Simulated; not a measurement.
Theory: DFT PBE, scalar-relativistic, plane waves, PAW. All cells share a 420 eV cutoff and Γ-centred k meshes spaced at most about 0.3 Å⁻¹ (about 0.25 or finer for metals, 2π included). Spin is collinear in cells that carry moments; the others ran without spin or lost their moments.

Temperature and zero-point effects are left out.

Question: Order these relaxed structures of Ga₅N by energy, lowest first, with the energy over the lowest of them.
A.
(no moments)
```cif
data_structure
_symmetry_space_group_name_H-M 'F-43m'
_symmetry_Int_Tables_number 216
_cell_length_a 8.2754
_cell_length_b 8.2754
_cell_length_c 8.2754
_cell_angle_alpha 90.000
_cell_angle_beta 90.000
_cell_angle_gamma 90.000
_cell_volume 566.71
loop_
_atom_site_label
_atom_site_type_symbol
_atom_site_symmetry_multiplicity
_atom_site_Wyckoff_symbol
_atom_site_fract_x
_atom_site_fract_y
_atom_site_fract_z
_atom_site_occupancy
Ga1 Ga 16 e 0.86299 0.36299 0.13701 1
Ga2 Ga 4 a 0.00000 0.00000 0.00000 1
N1 N 4 b 0.50000 0.00000 0.00000 1
```

B.
(parallel moments up to 1.5 μB)
```cif
data_structure
_symmetry_space_group_name_H-M 'P6/mmm'
_symmetry_Int_Tables_number 191
_cell_length_a 5.0800
_cell_length_b 5.0800
_cell_length_c 5.2678
_cell_angle_alpha 90.000
_cell_angle_beta 90.000
_cell_angle_gamma 120.000
_cell_volume 117.73
loop_
_atom_site_label
_atom_site_type_symbol
_atom_site_symmetry_multiplicity
_atom_site_Wyckoff_symbol
_atom_site_fract_x
_atom_site_fract_y
_atom_site_fract_z
_atom_site_occupancy
Ga1 Ga 2 c 0.33333 0.66667 0.00000 1
Ga2 Ga 3 g 0.50000 0.00000 0.50000 1
N1 N 1 a 0.00000 0.00000 0.00000 1
```

Answer: A (0 meV/atom), B (531 meV/atom). Forms: A F-43m; B P6/mmm. Counting Ga atoms around N (those within 1.25 times the shortest such distance or 1.15 times the sum of covalent radii, 1.27 where that leaves under three; a plus sign parts nearer from farther groups; the shortest distance is added where it exceeds 1.18 times the sum of covalent radii): A has N 4; B has N 6+12 from 2.9 Å. Both come from invented guesses. The lowest form computed isn't among them: it has space group P-6m2 (No. 187), 16.5 Å³/atom and lies 180 meV/atom below the best shown. Even the lowest of the cells shown lies +0.35 eV/atom against the elements.

Another magnetic order may lie lower. Cells relaxed within their symmetry can be saddle points. Some candidate types were left out of the draw beforehand, so a known form may be missing.
